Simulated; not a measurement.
The calculation used DFT PBE, scalar-relativistic, plane waves, PAW. All cells share a 420 eV cutoff and Γ-centred k meshes spaced at most about 0.3 Å⁻¹ (about 0.25 or finer for metals, 2π included). No spin polarisation in the final relaxations.

These are static total energies at zero pressure.

Two relaxed structures of SnGe₃:

A.

```
CELL_PARAMETERS angstrom
5.36633 0.00000 0.00000
0.00000 5.36633 0.00000
0.00000 0.00000 3.01750
ATOMIC_POSITIONS crystal
Sn 0.00000 0.00000 0.00000
Ge 0.50000 0.00000 0.68184
Ge 0.00000 0.50000 0.31816
Ge 0.50000 0.50000 0.50000
```

B.

```
CELL_PARAMETERS angstrom
2.32120 -2.41124 0.00000
2.32120 2.41124 0.00000
0.00000 0.00000 7.66942
ATOMIC_POSITIONS crystal
Sn 0.50000 0.50000 0.00000
Ge 0.00000 0.00000 0.71743
Ge 0.00000 0.00000 0.28257
Ge 0.50000 0.50000 0.50000
```

Question: Which is lower in energy, and by how much?

Answer: A is lower, by 38 meV/atom. A has space group P-4m2 (No. 115), 21.7 Å³/atom and no gap on its mesh; B has Sn and Ge ordered on bcc sites, space group Cmmm (No. 65), 21.5 Å³/atom and no gap. Counting Ge atoms around Sn (those within 1.25 times the shortest such distance or 1.15 times the sum of covalent radii; a plus sign parts nearer from farther groups; the shortest distance is added where it is long for a bond), A has Sn 4+4 and B has Sn 8+2 from 3.2 Å. Even the lower one lies +0.23 eV/atom against the reference forms of the elements (uncorrected), so neither is stable at this level. Both come from invented guesses. A third cell relaxed alike, in P-4m2, lies 188 meV/atom below the lower of the two.

Cells relaxed within their symmetry can be saddle points.

Timing: 3 of the runs behind this (PBE cell relaxation; inputs of 4 atoms) took 54 s to 9.9 min of wall time each, on one thread of Arm Neoverse V2 or Intel Xeon Gold 6455B (Sapphire Rapids). Launch command of the longest: `dft run input.yaml --threads 1 --pin off --max-ram 2560MiB --backend cpu --events-out ev --progress --plain --runs-dir out`. The hosts were shared, so the times are rough. The program was a development build.
